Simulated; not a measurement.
**Structures of Na$_{3}$Te: which is lowest?**

Plane-wave DFT with scalar-relativistic PAW potentials, cutoff 420 eV, Γ-centred meshes chosen by cell and gap, Gaussian smearing with energies taken to zero width. Every cell was relaxed (cell and atoms) in a run of its own, within the symmetry of its start. Functional: PBE.

Relaxed structures (starts from databases or built by putting these elements on another compound's sites):
A. P6_3/mmc, 8 atoms in the computed cell, a = 7.172 Å, c = 5.199 Å; sites (symmetry × multiplicity) Na mm2 × 6, Te -6m2 × 2; start: built
B. P6_3/mmc, 8 atoms in the computed cell, a = 5.453 Å, c = 10.126 Å; sites (symmetry × multiplicity) Na -6m2 × 2 + 3m. × 4, Te -6m2 × 2; start: built

**Question.** Rank them by energy. Could pressure change the order?

**Answer.**
| structure | group | E − E(lowest) (meV/atom) | V (Å³/atom) | gap on mesh (eV) |
| --- | --- | --- | --- | --- |
| A | P6_3/mmc | 0.0 | 28.95 | 0.00 |
| B | P6_3/mmc | 81 | 32.59 | 0.00 |

A is lowest, 81 meV/atom under B. The lowest is also the densest of these, so pressure wouldn't bring one of the others in at first order. Other structures may lie lower than all of these, and vibrations aren't counted.

Spin-orbit coupling is left out, which matters for the bands of heavy elements.

Of two timed runs behind this (PBE cell relaxation; inputs of 8 atoms), the shorter took 59 s of wall time and the longer 73 s, on one thread of AMD EPYC 7B13 (Zen 3). Launch command: `dft run input.yaml --threads 1 --pin off --max-ram 2560MiB --backend cpu --events-out ev --progress --plain --runs-dir out`. The hosts were shared with other jobs. The program was a development build.
